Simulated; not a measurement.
All numbers below come from DFT PBE, scalar-relativistic, plane waves, PAW. All cells share a 420 eV cutoff and Γ-centred k meshes spaced about 0.3 Å⁻¹ or finer (0.25 for metals, 2π included). No spin polarisation.

All energies are static (0 K, no zero-point motion).

Two forms of BeZn2Se3 were relaxed alike.

A.

```
Be Zn Se
1.0
     3.38782   -5.89406    0.00000
     3.38782    5.89406    0.00000
    -2.21261    0.00000    6.39122
Be Zn Se
2 4 6
Cartesian
  3.3904 -4.9623 0.0142
  2.2841 4.9623 3.2098
  1.1823 -0.9976 6.3903
  1.1693 3.0040 6.3900
  2.2886 0.9976 3.1947
  2.2756 -3.0040 3.1944
  5.7030 -0.8460 0.9201
  2.1358 0.9949 0.7300
  2.3381 -3.1082 0.7347
  1.0295 -0.9949 3.9256
  4.5967 0.8460 4.1157
  1.2318 3.1082 3.9303
```

B.

```
Be Zn Se
1.0
    -1.95454    5.86771    2.78665
     1.95454   -5.86771    2.78665
     1.95454    5.86771   -2.78665
Be Zn Se
1 2 3
Direct
  0.00226 0.00226 0.00000
  0.33750 0.00050 0.33700
  0.66349 0.00050 0.66300
  0.78252 0.28252 0.50000
  0.07556 0.23211 0.84344
  0.38867 0.23211 0.15656
```

Problem. Which is lower in energy, and by how much?

Solution. A is lower, by 3 meV/atom. A has Be and Zn ordered on zinc blende sites, space group Cc (No. 9), 21.3 Å³/atom and a gap of 1.95 eV on its mesh; B has Be and Zn ordered on zinc blende sites, space group Imm2 (No. 44), 21.3 Å³/atom and a gap of 1.86 eV. Counting Se atoms around Be and Zn (those within 1.25 times the shortest such distance or 1.15 times the sum of covalent radii), A and B both have Be 4, Zn 4. Both come from trial cells of a structure search.

Kohn–Sham gaps at this level usually fall short of measured ones. With atoms moved at random, A and B came back.

Timing: of two of the runs behind this (PBE cell relaxation; inputs of 6 to 12 atoms), the shorter needed 68 s of wall time and the longer 3.4 min, on one thread of AMD EPYC 9R45 (Zen 5). Launch command: `dft run input.yaml --threads 1 --pin off --max-ram 2560MiB --backend cpu --events-out ev --progress --plain --runs-dir out`. The hosts were shared, and the program was a development build.
